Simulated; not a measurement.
Level of theory: DFT PBE, scalar-relativistic, plane waves, PAW. Settings: cutoff 420 eV, Γ-centred meshes spaced at most about 0.3 Å⁻¹, and about 0.25 Å⁻¹ or finer for metals (2π included), Gaussian smearing. No spin polarisation in the final relaxations.

These are static total energies at zero pressure.

Two relaxed structures of Li₃P:

A.

Space group P-6m2 (No. 187). a = 2.932 Å, b = 2.932 Å, c = 9.043 Å, α = 90.00°, β = 90.00°, γ = 120.00°
```
atom  site  symmetry       x       y       z
  Li    1e      -6m2  0.6667  0.3333  0.0000
  Li    2g       3m.  0.0000  0.0000  0.7049
   P    1f      -6m2  0.6667  0.3333  0.5000
```

B.

Space group Pm-3m (No. 221). a = 3.831 Å, b = 3.831 Å, c = 3.831 Å, α = 90.00°, β = 90.00°, γ = 90.00°
```csv
atom,site,symmetry,x,y,z
Li,3c,4/mm.m,0.0000,0.5000,0.5000
P,1a,m-3m,0.0000,0.0000,0.0000
```

Question: Which would you expect to be lower, and how large is the difference?

Answer: B is lower, by 257 meV/atom. A has space group P-6m2 (No. 187), 16.8 Å³/atom and no gap on its mesh; B has the Cu3Au (L1_2) type, space group Pm-3m (No. 221), 14.1 Å³/atom and no gap. Counting Li atoms around P (those within 1.25 times the shortest such distance or 1.15 times the sum of covalent radii), A has P 6 and B has P 12. The denser one is the lower, and pressure would at first widen the difference. In A, Li on a site of symmetry -6m2 has 6 Li at 2.93 Å and 6 Li at 3.16 Å; Li on a site of symmetry 3m is surrounded by 3 P at 2.51 Å, 6 Li at 2.93 Å and 3 Li at 3.16 Å; P is surrounded by 6 Li at 2.51 Å and 6 P at 2.93 Å. In B, around Li lie 4 P at 2.71 Å and 8 Li at 2.71 Å; P has 12 Li at 2.71 Å. Both come from invented guesses. The part of the Crystallography Open Database at hand lists Li3P in space group No. 194, which no cell shown has.

Cells relaxed within their symmetry can be saddle points.

Timing: of two of the runs behind this (PBE cell relaxation; inputs of 4 atoms), the shorter needed 12 s of wall time and the longer 85 s, on one thread of Arm Neoverse V1. Launch command: `dft run input.yaml --threads 1 --pin off --max-ram 2048MiB --backend cpu --events-out ev --progress --plain --runs-dir out`. The hosts were shared, and the program was a development build.
